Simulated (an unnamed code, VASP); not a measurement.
## TiO in VASP and in the unnamed code

The input POSCAR:

```
TiO
1.0
    2.7083400800      0.0000000000      0.0000000000
    0.0000000000      2.7083400800      0.0000000000
    0.0000000000      0.0000000000      2.7083400800
Ti O
1 1
Direct
    0.0000000000      0.0000000000      0.0000000000
    0.5000000000      0.5000000000      0.5000000000
```

File INCAR.step1:

```
SYSTEM = TiO
PREC     = Accurate       ! precision mode
ENCUT    = 520            ! plane-wave cutoff, eV
EDIFF    = 1E-5           ! SCF threshold, eV
ISMEAR   = -1             ! smearing method
SIGMA    = 0.05           ! smearing width, eV
LREAL    = .False.        ! projectors in reciprocal space
LASPH    = .True.         ! aspherical terms in the spheres
NELM     = 80             ! most SCF steps
ALGO     = Normal         ! electronic algorithm
ISIF     = 2              ! what is computed and relaxed
LWAVE    = .True.         ! write WAVECAR
LCHARG   = .False.        ! write CHGCAR
NBANDS   = 16             ! bands
GGA      = PE             ! functional
```

INCAR.step2

```
SYSTEM = TiO
PREC     = Accurate       ! precision mode
ENCUT    = 520            ! plane-wave cutoff, eV
EDIFF    = 1E-7           ! SCF threshold, eV
ISMEAR   = -1             ! smearing method
SIGMA    = 0.05           ! smearing width, eV
LREAL    = .False.        ! projectors in reciprocal space
LASPH    = .True.         ! aspherical terms in the spheres
NELM     = 80             ! most SCF steps
ALGO     = Normal         ! electronic algorithm
ISIF     = 2              ! what is computed and relaxed
LWAVE    = .False.        ! write WAVECAR
LCHARG   = .False.        ! write CHGCAR
GGA      = PE             ! functional
LHFCALC  = .True.         ! exact exchange
HFSCREEN = 0.4            ! screening, 1/A
AEXX     = 0.25           ! exact-exchange fraction
PRECFOCK = Fast         
NBANDS   = 16             ! bands
ISTART   = 1
```

The input KPOINTS:

```
regular mesh
0
Gamma
  5 5 5
  0 0 0
```

The input input.yaml:

```yaml
crystal:
  lattice:
    - [2.70834008, 0.0, 0.0]
    - [0.0, 2.70834008, 0.0]
    - [0.0, 0.0, 2.70834008]
  atoms:
    - { symbol: Ti, position: [0.0, 0.0, 0.0] }
    - { symbol: O, position: [0.5, 0.5, 0.5] }
hamiltonian:
  xc: { exchange: pbe, correlation: pbe, exx: { coeff: 0.25, omega: 0.4 } }
  pseudopotentials: { kind: paw }
kpoints:
  mp_grid: { grid: [5, 5, 5] }
scf:
  occupations: { method: fermi_dirac, width: 0.05 }
output:
  forces: true
  stress: true
  eigenvalues: true
  write_density: true
  write_potential: true
  elf: true
  volumetric_format: npy
```

The cell comes from a database or a generator and needn't be the stable form of this composition.

Alike in both runs: task single point; functional HSE(alpha, omega); k mesh 5 × 5 × 5; occupations fermi-dirac, width 0.05 eV; no spin polarisation.

|  | VASP | unnamed code |
| --- | --- | --- |
| version | VASP 6.6.1 | unnamed code |
| potentials or method | VASP PAW PBE potentials, release 64 (Ti_sv, O) | unnamed-code PAW |
| plane-wave cutoff (eV) | 520 | 420 |
| valence electrons in the cell | 18 | 18 |

The unnamed code gave:

```
gap on the k mesh at the Fermi level (eV) : none
pressure (GPa)                            : -19.6
```

Q: Which values does VASP return?

A: gap on the k mesh at the Fermi level (eV): none; pressure (GPa): -19.2.

A gap of «none» marks a metal or a gap that the smearing closes.

Caveats: the k mesh is coarse (spacing up to 0.46 Å⁻¹), so the values aren't converged, least of all with exact exchange; the PAW data sets were made with another functional, which shifts forces and pressure a little (VASP); the pressure holds a Pulay correction of +0.5 GPa for the finite cutoff (unnamed code); the PAW data sets come from PBE, with cores solved anew for the run's functional, which leaves a small shift of forces and pressure (unnamed code); the thresholds are loose for stress (unnamed code).

Cost of the runs:

- unnamed code: 12 s of wall time on 1 thread of an Intel Xeon at 2.3 GHz, started by `dft run input.yaml --threads 1 --pin off --max-ram 3584MiB --backend cpu --events-out ev --progress --plain --runs-dir out`.

Each time is that of a single run on a shared host, so it is rough. A time includes anything else that the run computed. The unnamed code was a development build. These times show the scale of the cost.
